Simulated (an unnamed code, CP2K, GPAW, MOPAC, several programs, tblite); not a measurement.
SrMg2P2 (CaAl2Si2 type) from semi-empirical methods to plane-wave DFT

SrMg2P2 in the CaAl2Si2 structure, relaxed with r2SCAN in the unnamed code, was computed with several methods. The symmetry is P-3m1 (No. 164, trigonal); conventional cell a = 4.298 Å, c = 7.254 Å, 23.21 Å³ an atom. Sr has 6 P at 3.14 Å; Mg has 4 P at 2.60–2.63 Å; P has 4 Mg at 2.60–2.63 Å and 3 Sr at 3.14 Å. These are computed values for a spin-unpolarised cell that may be hypothetical; none is a measurement.

Space group P-3m1 (No. 164). a = 4.298 Å, b = 4.298 Å, c = 7.254 Å, α = 90.00°, β = 90.00°, γ = 120.00°

| atom | site | symmetry | x | y | z |
| --- | --- | --- | --- | --- | --- |
| Sr | 1a | -3m. | 0.0000 | 0.0000 | 0.0000 |
| Mg | 2d | 3m. | 0.3333 | 0.6667 | 0.6287 |
| P | 2d | 3m. | 0.3333 | 0.6667 | 0.2656 |

Gaps and times are for a single point on this cell; volume and bulk modulus come from each method's own relaxation or energy curve at fixed shape, which is too stiff where a cell has free coordinates or axes. Times are rough, from shared hosts (Arm Neoverse V1), and each method has its own mesh and cell size. A double dagger marks a value from a curve with shape and coordinates held. GFN1-xTB (tblite): levels, charges or heat of formation failed a check of plausibility, so no values are given. PM6 (MOPAC), PM7 (MOPAC), GFN1-xTB (tblite), GFN2-xTB (tblite) treat a cluster of cells at its zone centre, which samples few k points: where these miss a band edge, the gap comes out too large for that reason alone. Gaps from k meshes are read at a limited set of points (mesh, symmetry points, PBE's band edges), so each method's own least gap may be somewhat smaller. xTB and the PM methods were fitted mostly to molecules, and can miss a solid's gap by electronvolts. Minimal bases can be far off for gaps. GLLB-SC's gap includes the derivative discontinuity. d marks a direct gap, i an indirect one (no mark: not told apart), a dash a value that wasn't computed or didn't pass its checks.

```
                          method              kind  gap (eV)  own volume (Å³/atom)  bulk modulus (GPa)  atoms computed  processor time
light PBE (260 eV, its own mesh)  light plane-wave    1.46 i                     –                   –               5             2 s
                     PM7 (MOPAC)    semi-empirical      5.61                23.35‡                107‡              90               –
               GFN1-xTB (tblite)     tight binding         –                     –                   –              90               –
                     PM6 (MOPAC)    semi-empirical      4.96                     –                   –              90               –
                             PBE         semilocal    1.45 i                 23.40                 56‡               5            14 s
                  PBE/SZV (CP2K)       small basis    1.03 d                     –                   –               5               –
               GFN2-xTB (tblite)     tight binding      1.14                     –                   –              90               –
                 PBE/DZVP (CP2K)       small basis    1.77 i                23.92‡                 53‡               5               –
                          r2SCAN         semilocal    1.81 i                 23.21                 60‡               5            37 s
                  GLLB-SC (GPAW)   model potential      2.96                     –                   –               5               –
```

Against r2SCAN (1.81 eV) the nearest gap at the points sampled is that of PBE/DZVP (CP2K) (-0.05 eV) and the farthest that of PM7 (MOPAC) (+3.79 eV). r2SCAN is only a yardstick of convenience: semilocal gaps usually lie below measured ones, which GLLB-SC and hybrids aim to mend.

Volumes against r2SCAN's: PBE +0.8 %.

The runs are scalar-relativistic, without spin-orbit coupling.
